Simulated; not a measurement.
Two states of Cs$_{2}$TlVF$_{5}$

```
CELL_PARAMETERS angstrom
-0.00696 4.43013 4.56095
4.42009 0.01571 4.53829
4.46664 4.45401 -0.03084
ATOMIC_POSITIONS crystal
V 0.98548 0.01996 0.99101
F 0.79415 0.22540 0.21878
F 0.20420 0.79101 0.79138
F 0.79544 0.20157 0.80232
F 0.21621 0.22026 0.77740
F 0.80605 0.76913 0.23089
Cs 0.24437 0.24572 0.22985
Cs 0.73720 0.77472 0.73327
Tl 0.49232 0.51318 0.49420
```

Level: PBE, with U_eff = 2.14 eV on V d (all-electron-ortho-atomic projectors); 420 eV; 4×4×4 (shifted by 0.5, 0.5, 0.5 steps) mesh; fermi-dirac occupations (width 0.1 eV); the program, fixed geometry. The cell carries a charge of -1 e on a uniform background.

State A: V1 up (collinear spin). State B: no moments (no spin polarisation).

**Question.** Which state is lower, and how do they differ?

**Answer.** State A is lower by 220.4 meV an atom at zero smearing; in free energy at this smearing B lies +219.1 meV an atom from A.

```csv
state,free energy (meV/atom),largest moment in a small sphere (μB),net moment (μB/cell),gap on mesh (eV),pressure (GPa),largest force (eV/Å)
A,0.0,1.73,3.51,metal,n/a,8.22
B,219.1,0.00,0.00,0.13,n/a,5.30
```

Origin: a cell with a point defect, so it need not be a known compound. Caveats: another magnetic order, which this cell may not hold, can open a gap; the k mesh is coarse if the cell is a metal; atoms or cell far from equilibrium; charged cell with a uniform background; the gap is not wide against the smearing.

Run times: of two timed runs behind this (inputs of 9 atoms), the shorter took 98 s of wall time and the longer 2.1 min, on 2 threads (processor not recorded). The program was a development build.
